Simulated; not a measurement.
GdCu₂Si₂ (ThCr2Si2-type structure)

The computed numbers are results of PBE, scalar-relativistic (collinear spin) in a plane-wave PAW code at 420 eV, Γ-centred 10×10×10 mesh, 0.05 eV Gaussian smearing. The datasets are the program's generated set soft_2.

```
Gd Cu Si
1.0
    -2.00586    2.00586    4.98539
     2.00586   -2.00586    4.98539
     2.00586    2.00586   -4.98539
Gd Cu Si
1 2 2
Direct
  0.00000 0.00000 0.00000
  0.75000 0.25000 0.50000
  0.25000 0.75000 0.50000
  0.38135 0.38135 0.00000
  0.61865 0.61865 0.00000
```

The Crystallography Open Database holds a cell of this formula and space group, from which this one stands far in volume, proportions or bonds. The database's entry of this formula in the relaxed cell's space group, I4/mmm, has axes of 3.922 × 3.922 × 9.993 Å and 15.37 Å³/atom (1988), the relaxed one 4.012 × 4.012 × 9.971 Å and 16.05.

The geometry is fixed. Moments are started on Gd in several ways. q is the propagation vector of an order in a doubled cell, in units of this cell's reciprocal vectors; doubled cells take an equivalent mesh or are counted from a ferromagnetic run in the same cell, unless said otherwise. Energies count from the first row, the state in which the cell was relaxed.

The starts:
- ferromagnetic
- no spin polarisation
- antiparallel, q = (0, 0, 1/2)
- antiparallel, q = (0, 1/2, 0)
- antiparallel, q = (1/2, 1/2, 1/2)

Q: Which start ends lowest?

A: Lowest: antiparallel, q = (0, 1/2, 0), though «ferromagnetic» and «antiparallel, q = (1/2, 1/2, 1/2)» and «antiparallel, q = (0, 0, 1/2)» lie within 1.1 meV/atom, too near to part.

| start | largest typed moment (μB) | ΔE (meV/atom) | gap on the mesh (eV) | P (GPa) | final spin moments (μB) |
| --- | --- | --- | --- | --- | --- |
| ferromagnetic | 7.00 | 0.0 | metal | 0.0 | Gd 6.96 |
| no spin polarisation | 0.00 | 1519.6 | metal | -0.6 | none |
| antiparallel, q = (0, 0, 1/2) | 7.00 | 0.6 | metal | 0.0 | Gd 6.96, -6.96 |
| antiparallel, q = (0, 1/2, 0) | 7.00 | -0.5 | metal | 0.0 | Gd 6.97, -6.97 |
| antiparallel, q = (1/2, 1/2, 1/2) | 7.00 | 0.5 | metal | 0.0 | Gd 6.96, -6.96 |

The row without spin polarisation prices the pairing of the open shell's electrons, not a magnetic ordering energy.

Only orders that fit these small cells were tried, so the real crystal's order may be another.

Without a U the 4f levels of Gd lie too near the Fermi level, so their share of the states there, and what hangs on it, is overstated. No spin–orbit coupling, a notable omission for heavy elements. Site moments are of spin, integrated over atomic spheres.

The open shells may stand above their lowest state.

Cost: 7 of the runs behind this (inputs of 5 to 10 atoms) took 20 s to 5.3 min of wall time each (median 2.4 min), on 4 threads of AMD EPYC (Zen 3). For example: PBE single point (5 runs, 5 to 10 atoms), 20 s to 4.6 min each; PBE cell relaxation (5 atoms), 5.3 min. Launch command: `dft run input.yaml --threads 4 --pin off --max-ram 8192MiB --backend cpu --events-out ev --progress --plain --runs-dir out`. The times give a sense of scale, and aren't a controlled comparison. The hosts were shared with other jobs. The program was a development build.
